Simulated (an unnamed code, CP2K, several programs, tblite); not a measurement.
Energy against volume for Al2GaAs3 as one 6-atom ordering (I-4m2) on the zincblende lattice, at fixed shape and fractional coordinates, computed by several methods (PBE and r2SCAN, where shown, with plane waves in the unnamed code); the cell shown is that of r2SCAN. With free coordinates or axes held, a curve is too stiff, and on another method's shape its minimum isn't the method's own volume. Space group I-4m2 (No. 119), tetragonal; conventional cell a = 4.014 Å, c = 17.012 Å, 22.84 Å³ an atom. Al has 4 As at 2.45–2.46 Å; As has 4 Al at 2.46 Å; As has 2 Al at 2.45 Å and 2 Ga at 2.46 Å; Ga has 4 As at 2.46 Å. The cell comes from a prototype generator: it can be a known phase or a hypothetical one. Spin polarisation is off. Energies count from each curve's lowest point; fits are third-order Birch-Murnaghan.

```
CELL_PARAMETERS angstrom
-2.00712 2.00712 8.50617
2.00712 -2.00712 8.50617
2.00712 2.00712 -8.50617
ATOMIC_POSITIONS crystal
Al 0.83344 0.83344 0.00000
As 0.25000 0.75000 0.50000
Al 0.16656 0.16656 0.00000
As 0.58347 0.08347 0.50000
Ga 0.50000 0.50000 0.00000
As 0.91653 0.41653 0.50000
```

Problem. PBE, on the shape of its own relaxed cell, gives
```
V (Å³/atom)  E (meV/atom)
     22.155         19.30
     22.862          4.56
     23.569          0.00
     24.276          4.08
     24.984         15.49
```
What equilibrium volume and bulk modulus follow?

Solution. V₀ = 23.57 Å³ an atom and B₀ = 65 GPa.

GFN1-xTB (tblite), on the shape of the cell shown, as a cluster of 108 atoms at the zone centre:

| V (Å³/atom) | E (meV/atom) |
| --- | --- |
| 20.103 | 69.26 |
| 21.474 | 11.30 |
| 22.845 | 0.00 |
| 24.215 | 14.47 |
| 25.586 | 44.90 |

This method gives a far smaller gap than DFT, or none.
The fit gives a pressure derivative B′ of 8.0, outside the usual 2 to 7: a trait of the method or a rough curve, so no modulus is quoted.

light PBE (260 eV, its own mesh), on the shape of the cell shown:
```csv
V (Å³/atom),E (meV/atom)
21.017,69.87
21.931,25.46
22.845,4.83
23.759,0.00
24.672,3.49
25.586,35.43
```
The points scatter about a smooth fit, as a low cutoff and a light mesh can make them, so no fit is quoted.

Problem. r2SCAN, on the shape of its own relaxed cell, gives

| V (Å³/atom) | E (meV/atom) |
| --- | --- |
| 21.474 | 21.39 |
| 22.159 | 5.06 |
| 22.845 | 0.00 |
| 23.530 | 4.56 |
| 24.215 | 17.29 |

What equilibrium volume and bulk modulus follow?

Solution. V₀ = 22.84 Å³ an atom and B₀ = 75 GPa.

PBE/DZVP (CP2K), on the shape of the cell shown:
```tsv
V (Å³/atom)	E (meV/atom)
20.103	163.55
21.474	59.14
22.845	11.14
24.215	0.00
25.586	17.66
```
The points scatter about a smooth fit, so no fit is quoted.

Spin-orbit coupling is left out.

Wall-clock times, where recorded: PBE single point in the unnamed code (11 runs, 6 atoms), 1.8 to 19 s each on 2 threads; r2SCAN single point in the unnamed code (5 runs, 6 atoms), 32 to 34 s each on 2 threads. They ran on Arm Neoverse V1. Each time covers all that its run computed. The hosts were shared with other jobs. The unnamed code was a development build.
